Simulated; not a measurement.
Input

```yaml
crystal:
  lattice:
    - [-3.3521879423, 3.3481249876, 1.3580304789]
    - [3.3481249876, -3.3521879423, 1.3580304789]
    - [1.7120810561, 1.7120810561, -1.3654717878]
  atoms:
    - { symbol: Pd, position: [0.9999188199, 8.11801e-05, 1.0], spin: 0.5 }
    - { symbol: Pd, position: [0.7500811801, 0.2499188199, 0.5], spin: 0.5 }
hamiltonian:
  xc: pbe
  pseudopotentials:
    kind: paw
    paw:
      Pd: "pseudopotentials/Pd.paw"
basis:
  ecutwfc: 420
  fft_grid_basis: typed
kpoints:
  mp_grid: { grid: [15, 15, 15], shift: [0, 0, 0] }
magnetization:
  spin_polarized: true
scf:
  occupations: { method: fermi_dirac, width: 0.05 }
  lower_state_search: "off"
output:
  stress: true
```

Terminal output

```
Engine: dft, x86_64-unknown-linux-gnu
Pseudopotentials: kind: paw
Pseudopotential: Pd, paw, valence charge 18, recommended cutoff 420 eV (normal) 
Functional definition: PBE
  parameter kappa = 0.804
  parameter beta = 0.06672455060314922
  exchange = pbe_x(kappa = kappa, mu = beta*pi^2/3)
  correlation = pbe_c(beta = beta)
Crystal: 2 atoms, lattice volume = 31.120 Å³
Basis set: ecut = 420 eV, 611 PW (Γ)
Bands: 23, of which v1, the nominal top of the filled ones, is band 18 counted from 1 (17 counted from 0)
Symmetry: 4 space group operations
Space group: C2/c (ITA 15), of the structure as read, at distance tolerance 3.1e-5 Å
Magnetic group: BNS 15.85 (UNI 92), of the structure as read, at distance tolerance 3.1e-5 Å
k-points: 904 of 3375
Non-local potential: Pd, projectors of the file, l = 0: 2, l = 1: 2, l = 2: 2, l = 3: 1
PAW form: soft (Blöchl's): semilocal exchange-correlation on the pseudo side does not see the compensation charge
PAW one-centre angular grid: Pd, 590 points (default); XC on 64 Gauss nodes
Initial density: superposition of atomic densities (chi_scale 0.1, normalization cell)
Starting moments: Σ|m| = 1 μB on 2 of 2 sites
Initial wavefunctions: pseudopotential atomic-orbital guess
Functional: x = pbe(κ = 0.804, μ = 0.2195149727645171), c = pbe(β = 0.06672455060314922)
SCF iter   1: F=—  HF=-13947.416293 eV  |F-HF|=—  |Δ(HF+E_count)|=         —  Δρ=8.64e-2 (↑8.64e-2 ↓6.58e-2)  dr2=7.22e0  dr2_m=6.30e-2  M=0.584 μB ∫|m|=0.604 μB  β_m=0.30  ethr=3.10e-3  ⟨swp⟩=5.2  Hψ=175818  notcnv=0
spin=Collinear: Kerker preconditioning applied to the charge; magnetization (m = ρ↑ − ρ↓) channel mixes plain (no charge-response kernel on spin).
SCF iter   2: F=—  HF=-13946.164109 eV  |F-HF|=—  |Δ(HF+E_count)|=    1.25e0  Δρ=5.07e-2 (↑5.07e-2 ↓3.81e-2)  dr2=2.42e0  dr2_m=3.31e-2  M=0.565 μB ∫|m|=0.593 μB  β_m=0.30  ethr=3.10e-3  ⟨swp⟩=2.5  Hψ=84450  notcnv=0  defer=614
SCF iter   3: F=—  HF=-13945.567700 eV  |F-HF|=—  |Δ(HF+E_count)|=   5.96e-1  Δρ=1.87e-2 (↑1.36e-2 ↓1.87e-2)  dr2=1.07e-1  dr2_m=1.59e-2  M=0.561 μB ∫|m|=0.591 μB  β_m=0.30  ethr=3.10e-3  ⟨swp⟩=2.2  Hψ=67781  notcnv=0  defer=615
SCF iter   4: F=—  HF=-13945.572857 eV  |F-HF|=—  |Δ(HF+E_count)|=   5.16e-3  Δρ=7.45e-3 (↑7.45e-3 ↓5.62e-3)  dr2=6.69e-3  dr2_m=1.06e-2  M=0.534 μB ∫|m|=0.567 μB  β_m=0.30  ethr=2.98e-4  ⟨swp⟩=2.0  Hψ=93209  notcnv=0  defer=790
SCF iter   5: F=—  HF=-13945.574922 eV  |F-HF|=—  |Δ(HF+E_count)|=   2.07e-3  Δρ=5.34e-3 (↑5.34e-3 ↓5.27e-3)  dr2=1.36e-3  dr2_m=7.12e-3  M=0.513 μB ∫|m|=0.547 μB  β_m=0.30  ethr=1.86e-5  ⟨swp⟩=2.2  Hψ=55921  notcnv=0  defer=790
SCF iter   6: F=—  HF=-13945.576411 eV  |F-HF|=—  |Δ(HF+E_count)|=   1.49e-3  Δρ=4.28e-3 (↑4.28e-3 ↓4.12e-3)  dr2=5.82e-5  dr2_m=5.01e-3  M=0.493 μB ∫|m|=0.528 μB  β_m=0.30  ethr=3.78e-6  ⟨swp⟩=2.1  Hψ=68149  notcnv=0  defer=790
SCF iter   7: F=—  HF=-13945.577092 eV  |F-HF|=—  |Δ(HF+E_count)|=   6.80e-4  Δρ=3.64e-3 (↑3.64e-3 ↓3.54e-3)  dr2=3.24e-5  dr2_m=3.66e-3  M=0.475 μB ∫|m|=0.510 μB  β_m=0.30  ethr=1.62e-7  ⟨swp⟩=2.2  Hψ=63522  notcnv=0  defer=790
SCF iter   8: F=—  HF=-13945.577567 eV  |F-HF|=—  |Δ(HF+E_count)|=   4.76e-4  Δρ=3.13e-3 (↑3.07e-3 ↓3.13e-3)  dr2=2.75e-6  dr2_m=2.74e-3  M=0.459 μB ∫|m|=0.494 μB  β_m=0.30  ethr=8.99e-8  ⟨swp⟩=2.4  Hψ=77112  notcnv=0  defer=790
SCF iter   9: F=—  HF=-13945.577942 eV  |F-HF|=—  |Δ(HF+E_count)|=   3.75e-4  Δρ=2.75e-3 (↑2.72e-3 ↓2.75e-3)  dr2=8.72e-7  dr2_m=2.14e-3  M=0.444 μB ∫|m|=0.478 μB  β_m=0.30  ethr=7.65e-9  ⟨swp⟩=2.1  Hψ=67721  notcnv=0  defer=790
Mixer restart at iter 9: flushing history
spin-set hold released at iteration 9 (site moments contracting): the magnetisation degrees of freedom join the quasi-Newton model from the next iteration; the mixer history was flushed
SCF iter  10: F=—  HF=-13945.578237 eV  |F-HF|=—  |Δ(HF+E_count)|=   2.95e-4  Δρ=2.46e-3 (↑2.44e-3 ↓2.46e-3)  dr2=1.03e-6  dr2_m=1.71e-3  M=0.430 μB ∫|m|=0.463 μB  β_m=0.27  ethr=2.42e-9  ⟨swp⟩=2.1  Hψ=70812  notcnv=0  defer=790
SCF iter  11: F=—  HF=-13945.579042 eV  |F-HF|=—  |Δ(HF+E_count)|=   8.05e-4  Δρ=1.70e-3 (↑1.70e-3 ↓1.67e-3)  dr2=6.90e-7  dr2_m=8.11e-4  M=0.378 μB ∫|m|=0.408 μB  β_m=0.48  ethr=2.42e-9  ⟨swp⟩=3.0  Hψ=91642  notcnv=0  defer=790
SCF iter  12: F=—  HF=-13945.579936 eV  |F-HF|=—  |Δ(HF+E_count)|=   8.93e-4  Δρ=8.70e-4 (↑7.91e-4 ↓8.70e-4)  dr2=8.25e-6  dr2_m=1.93e-4  M=0.282 μB ∫|m|=0.305 μB  β_m=0.84  ethr=1.92e-9  ⟨swp⟩=3.4  Hψ=102967  notcnv=0  defer=790
SCF iter  13: F=—  HF=-13945.580577 eV  |F-HF|=—  |Δ(HF+E_count)|=   6.41e-4  Δρ=4.54e-4 (↑4.54e-4 ↓2.22e-4)  dr2=3.44e-5  dr2_m=2.64e-5  M=0.138 μB ∫|m|=0.148 μB  β_m=0.82  ethr=1.92e-9  ⟨swp⟩=3.6  Hψ=115770  notcnv=0  defer=790
SCF iter  14: F=—  HF=-13945.580698 eV  |F-HF|=—  |Δ(HF+E_count)|=   1.21e-4  Δρ=1.67e-4 (↑1.07e-4 ↓1.67e-4)  dr2=1.69e-6  dr2_m=4.89e-6  M=0.055 μB ∫|m|=0.059 μB  β_m=0.86  ethr=1.92e-9  ⟨swp⟩=3.4  Hψ=104144  notcnv=0  defer=790
SCF iter  15: F=—  HF=-13945.580717 eV  |F-HF|=—  |Δ(HF+E_count)|=   1.87e-5  Δρ=6.67e-5 (↑6.11e-5 ↓6.67e-5)  dr2=1.25e-7  dr2_m=1.05e-6  M=0.022 μB ∫|m|=0.024 μB  β_m=0.93  ethr=1.92e-9  ⟨swp⟩=3.0  Hψ=87953  notcnv=0  defer=790
iter 16 did not close the SCF: its close was put off for a magnetic moment that had not settled (scf_convergence_deferred on its scf_iter line)
SCF iter  16: F=-13945.580720 eV  HF=-13945.580720 eV  |F-HF|=1.42e-8  |Δ(HF+E_count)|=   3.60e-6  Δρ=1.31e-5 (↑1.31e-5 ↓1.25e-5)  dr2=2.77e-9  dr2_m=4.55e-8  M=-0.006 μB ∫|m|=0.006 μB  β_m=0.94  ethr=2.78e-10  ⟨swp⟩=5.0  Hψ=163863  notcnv=0
iter 17 did not close the SCF: its close was put off for a magnetic moment that had not settled (scf_convergence_deferred on its scf_iter line)
SCF iter  17: F=-13945.580721 eV  HF=-13945.580721 eV  |F-HF|=3.01e-9  |Δ(HF+E_count)|=   2.01e-7  Δρ=7.00e-6 (↑5.83e-6 ↓7.00e-6)  dr2=8.86e-10  dr2_m=1.09e-8  M=-0.003 μB ∫|m|=0.003 μB  β_m=0.97  ethr=7.71e-12  ⟨swp⟩=1.0  Hψ=140932  notcnv=0
iter 18 did not close the SCF: its close was put off for a magnetic moment that had not settled (scf_convergence_deferred on its scf_iter line)
SCF iter  18: F=-13945.580721 eV  HF=-13945.580721 eV  |F-HF|=6.55e-11  |Δ(HF+E_count)|=   5.88e-8  Δρ=1.06e-6 (↑8.03e-7 ↓1.06e-6)  dr2=4.05e-11  dr2_m=2.13e-10  M=-0.000 μB ∫|m|=0.000 μB  β_m=0.98  ethr=2.46e-12  ⟨swp⟩=1.0  Hψ=141411  notcnv=0
Error: SIGTERM received: cancelled by the caller after 18 completed SCF iterations
```

The calculation hadn't finished when its time ran out.

Cost: the PBE equation of state behind this (2 atoms in its input) was stopped at its time limit after 3.4 min of wall time on one thread of Intel Xeon Platinum 8259CL (Skylake/Cascade Lake). Command: `dft run input.yaml --threads 1 --pin off --max-ram 3584MiB --backend cpu --events-out ev --progress --plain --runs-dir out`. The host was shared, so the time is rough. The program was a development build.
